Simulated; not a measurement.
# Charge transition levels of C started on a N site in β-Si3N4 (first site at 0.167, 0.333, 0.417 in fractions of the cell)

Supercell of 168 atoms (a = 15.249 Å, b = 15.249 Å, c = 8.731 Å, α = 90.00°, β = 90.00°, γ = 120.00°), the single k point (¼, ¼, ¼) without its symmetry partners, the program with PAW and plane waves, without spin–orbit coupling. Each charge state was relaxed with PBEsol; other functionals are single points on PBEsol atoms; where several starts ran, each row takes the lowest. The valence top and gap of the host come from its small cell on a dense mesh, with the band extrema sought between the mesh points, lined up by the mean potential. Energies hold the monopole and alignment terms (assumed dielectric constant 8) and put the Fermi level at the host's valence top.

PBEsol (host gap 4.19 eV):

```tsv
charge	energy less that of q = 0 (eV)	moment (μB)	nearest atoms to the placed atom or the middle of the vacant sites (Å)
0	0.000	1.0	Si 1.81, Si 1.81, Si 1.81, N 2.85
−1	1.499	0 (no spin)	Si 1.74, Si 1.74, Si 1.74, N 2.84
```

**Question.** Where do the PBEsol transition levels lie? A level (q/q′) is [E(q′) − E(q)]/(q − q′).

**Answer.** Among the charges computed, from the valence top: (0/−1) at 1.50 eV.

HSE06 (host gap 5.76 eV):

| charge | energy less that of q = 0 (eV) | moment (μB) | nearest atoms to the placed atom or the middle of the vacant sites (Å) |
| --- | --- | --- | --- |
| 0 | 0.000 | 1.0 | Si 1.81, Si 1.81, Si 1.81, N 2.85 |
| −1 | 2.485 | 0 (no spin) | Si 1.74, Si 1.74, Si 1.74, N 2.84 |

**Question.** Where do the HSE06 transition levels lie? A level (q/q′) is [E(q′) − E(q)]/(q − q′).

**Answer.** Among the charges computed, from the valence top: (0/−1) at 2.49 eV.

**Question.** By HSE06 the formation energies against the elements at the valence top are 3.53 eV (q = 0), 6.01 eV (q = −1). Which of these states is stable with the Fermi level 4.32 eV above the valence top?

**Answer.** E(q) + q·E_F gives 3.53 eV (q = 0), 1.69 eV (q = −1), so q = −1 (charges beyond the list could lie lower).

Semilocal functionals tend to spread a hole or an electron that a hybrid traps, and a hybrid on PBEsol atoms lacks the distortion that traps it.

Carbon on the nitrogen site is a deep acceptor: both functionals put (0/−1) somewhat below midgap, far too high above the valence top to supply free holes thermally. Carbon brings one valence electron fewer than nitrogen, and its 2p states lie higher because it is less electronegative. The neutral centre's moment of 1.0 μB fits a single hole in a carbon-derived, lone-pair-like orbital, which the added electron fills, making the centre isoelectronic with the nitrogen it replaces. The Si distances then shrink from 1.81 to 1.74 Å, probably because the more negative carbon attracts the positively polarised silicon neighbours more strongly. HSE06 raises the level relative to the valence top, probably in part because exact exchange lowers the N 2p band edge. With the Fermi level in the upper gap, the negative state is favoured over the neutral one, so the defect can take up electrons and compensate donors. How much carbon actually occupies this site remains open, since nitrogen-poor growth would lower the cost of substitution relative to nitrogen-rich growth.

Wall time of the runs, where recorded: PBEsol single point (5 runs, 2 to 168 atoms), 2 to 51 s each on 7 to 8 threads, plus one NVIDIA GB300 GPU for 3 of the runs; PBEsol relaxation (2 runs, 168 atoms), 14 to 22 s each on one NVIDIA GB300 GPU, with 8 threads; HSE06 single point (6 runs, 2 to 168 atoms), 21 s to 28 min each on 2 to 8 threads, plus one NVIDIA GB300 GPU for 3 of the runs. They ran on 2 to 8 threads of Arm Neoverse V2 (where recorded), plus one NVIDIA GB300 GPU for 8 of the runs. This isn't a like-for-like benchmark. Some machines were shared, and the program was a development build.
